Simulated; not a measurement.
Runs of the program on MgSe. The structure is orthorhombic, space group Pmmm (No. 47). Conventional cell: a = 3.054 Å, b = 3.112 Å, c = 4.877 Å, α = 90.00°, β = 90.00°, γ = 90.00°. Mg (site symmetry mmm) has 4 Se at 2.89 Å and 4 Mg at 3.05 to 3.11 Å as nearest neighbours. Se (site symmetry mmm) is surrounded by 4 Mg at 2.89 Å and 4 Se at 3.05 to 3.11 Å. The cell was built by a generator and needn't be a form met in nature.

| task | level | cell | cutoff (eV) | gap on the mesh (eV) | pressure (GPa) |
| --- | --- | --- | --- | --- | --- |
| single point | HF | as given | 420 | none | 1.3 |
| single point | r2SCAN0 | as given | 500 | none | -2.3 |
| single point | r2SCAN50 | as given | 500 | none | (b) |
| single point | r2SCANh | as given | 500 | none | -1.7 |
| relaxation of cell and atoms | HF | relaxed | 420 | (a) | 0.0 |

Alike in all rows: potentials or basis built-in PAW; no spin polarisation; k mesh 5 × 5 × 3; smearing fermi-dirac 0.05 eV; the mesh is coarse, so values aren't converged.

Question: Estimate the missing entries.

Answer: (a) 8.03; (b) -3.3.

Caveats: all runs use coarse meshes; the PAW data sets come from PBE, with cores solved anew for the run's functional, which leaves a small shift of forces and pressure; the thresholds are loose for stress (some runs); odd divisions of the mesh miss points on the zone boundary, where band edges often lie, so the gap on the mesh can be too wide (some runs); the plane-wave basis is chosen anew once the cell has moved, so the energies of steps on either side of that aren't comparable (some runs).

A k mesh can miss the band edges, and the runs leave out spin-orbit coupling on Se.

A gap of «none» marks a metal or a gap under the smearing width.

Wall-clock times with 2 atoms in the input: HF single point, 20 s; r2SCANh single point, 20 s; r2SCAN0 single point, 21 s; r2SCAN50 single point, 26 s; HF cell relaxation, 15 min. They ran on 2 threads of Arm Neoverse V1. Launch command: `dft run input.yaml --threads 2 --pin off --max-ram 5632MiB --backend cpu --events-out ev --progress --plain --runs-dir out`. Each time covers all that its run computed. The hosts were shared, so the times are rough. The program was a development build.
